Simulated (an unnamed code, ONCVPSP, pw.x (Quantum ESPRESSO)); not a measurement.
**From atom to crystal: ONCV potential for W (Z = 74)**

ONCVPSP 4.0.1.1 (patched build) input, shortened (lines: element, Z, core and valence counts, functional; n l f; lmax; l rc ep ncon nbas qcut; lloc lpopt rc5 dvloc0; l nproj debl; icmod fcfact rcfact), LDA (Perdew-Wang 92), scalar-relativistic:

```
  W 74.00   10    5  -001012      upf
    1    0    2.00
    2    0    2.00
    2    1    6.00
    3    0    2.00
    3    1    6.00
    3    2   10.00
    4    0    2.00
    4    1    6.00
    4    2   10.00
    4    3   14.00
    5    0    2.00
    5    1    6.00
    5    2    4.00
    6    0    1.50
    6    1    0.50
    2
    0    2.00    0.00    4    8    7.40
    1    1.75    0.00    4    8    6.90
    2    2.45    0.00    4    8    6.10
    4    5    1.10    6.00
    0    2    3.80
    1    2    1.70
    2    2    2.20
    0    0.00    0.00
```

Crystal test: fcc W in pw.x 7.5, no spin, 14³ k-points, Fermi–Dirac smearing 0.01 Ry, cutoffs 50/200 Ry. The reference is all-electron LAPW (unnamed code) with the same functional, mesh and smearing; V0 and B0 come from Birch–Murnaghan fits to the pressures at five volumes. Errors are pseudo minus all-electron; Δ is the rms difference of the E(V) curves that follow from these fits, minima aligned, over ±6 % about the mean V0. Mesh and smearing are coarse, so the numbers serve the comparison and aren't converged zero-temperature values; the lattice is a test structure that the element need not adopt.

All-electron: a0 = 3.975 Å (V0 = 15.70 Å³/atom), B0 = 309.7 GPa.

**Question.** How far does the potential miss the all-electron equation of state?

**Answer.** mean pressure error (GPa): -4.45; a0 (Å): 3.956; a0 error (%): -0.48; B0 error (%): -0.1; Δ (meV/atom): 15.5.

```tsv
V (Å³/atom)	P all-electron (GPa)	P pseudo (GPa)
14.903	17.87	12.46
15.295	8.51	3.65
15.687	0.24	-4.16
16.079	-7.07	-11.05
16.471	-13.52	-17.14
```

**Question.** At the middle volume, how do free energy and pressure move when the wave cutoff is lowered (ecutrho kept at four times it)?

**Answer.**

```csv
cutoff (Ry),shift of F (meV/atom),shift of P (GPa)
22,+989.1,-38.52
30,+196.8,-6.76
40,+21.0,-1.60
```

Input at the middle volume:

```
&control
  calculation='scf', prefix='x', pseudo_dir='./', outdir='./tmp', tstress=.true., disk_io='none'
/
&system
  ibrav=0, nat=1, ntyp=1, ecutwfc=50, ecutrho=200, nbnd=15,
  occupations='smearing', smearing='fd', degauss=0.01
/
&electrons
  conv_thr=1e-09, mixing_beta=0.4, electron_maxstep=70
/
ATOMIC_SPECIES
W 1.0 W.UPF
CELL_PARAMETERS angstrom
  0.00000000 1.98687235 1.98687235
  1.98687235 0.00000000 1.98687235
  1.98687235 1.98687235 0.00000000
ATOMIC_POSITIONS crystal
W 0.0000 0.0000 0.0000
K_POINTS automatic
14 14 14 0 0 0
```

```bash
pw.x < W.scf.in > W.scf.out
```

Lines of the output:

```
Message from routine setup:
     using ibrav=0 with symmetry is DISCOURAGED, use correct ibrav instead
     lattice parameter (alat)  =       5.3099  a.u.
     unit-cell volume          =     105.8611 (a.u.)^3
     number of electrons       =        14.00
     number of Kohn-Sham states=           15
     kinetic-energy cutoff     =      50.0000  Ry
     charge density cutoff     =     200.0000  Ry
     scf convergence threshold =      1.0E-09
     Exchange-correlation= SLA  PW   NOGX NOGC
     number of k points=   104  Fermi-Dirac smearing, width (Ry)=  0.0100
     iteration #  1     ecut=    50.00 Ry     beta= 0.40
     total energy              =    -137.60741855 Ry
     estimated scf accuracy    <       0.05000058 Ry
     iteration #  2     ecut=    50.00 Ry     beta= 0.40
     total energy              =    -137.60756927 Ry
     estimated scf accuracy    <       0.00697850 Ry
     iteration #  3     ecut=    50.00 Ry     beta= 0.40
     total energy              =    -137.60850109 Ry
     estimated scf accuracy    <       0.00029011 Ry
     iteration #  4     ecut=    50.00 Ry     beta= 0.40
     total energy              =    -137.60851996 Ry
     estimated scf accuracy    <       0.00000376 Ry
     iteration #  5     ecut=    50.00 Ry     beta= 0.40
     total energy              =    -137.60852118 Ry
     estimated scf accuracy    <       0.00000022 Ry
     iteration #  6     ecut=    50.00 Ry     beta= 0.40
     the Fermi energy is    21.8287 ev
!    total energy              =    -137.60852120 Ry
     estimated scf accuracy    <          5.9E-10 Ry
     smearing contrib. (-TS)   =      -0.00506539 Ry
     The total energy is F=E-TS. E is the sum of the following terms:
     one-electron contribution =     -19.19495845 Ry
     hartree contribution      =      16.46494068 Ry
     xc contribution           =     -15.20392651 Ry
     ewald contribution        =    -119.66951153 Ry
     convergence has been achieved in   6 iterations
          total   stress  (Ry/bohr**3)                   (kbar)     P=      -41.56
     Message from routine punch:
     Nothing written, as per user request (disk_io='none')
```

The run at the middle volume (104 k-points, 6 iterations) took about 7.4 s on one core of a shared host (Neoverse-V2, 96 threads, 742 GiB, load 30).
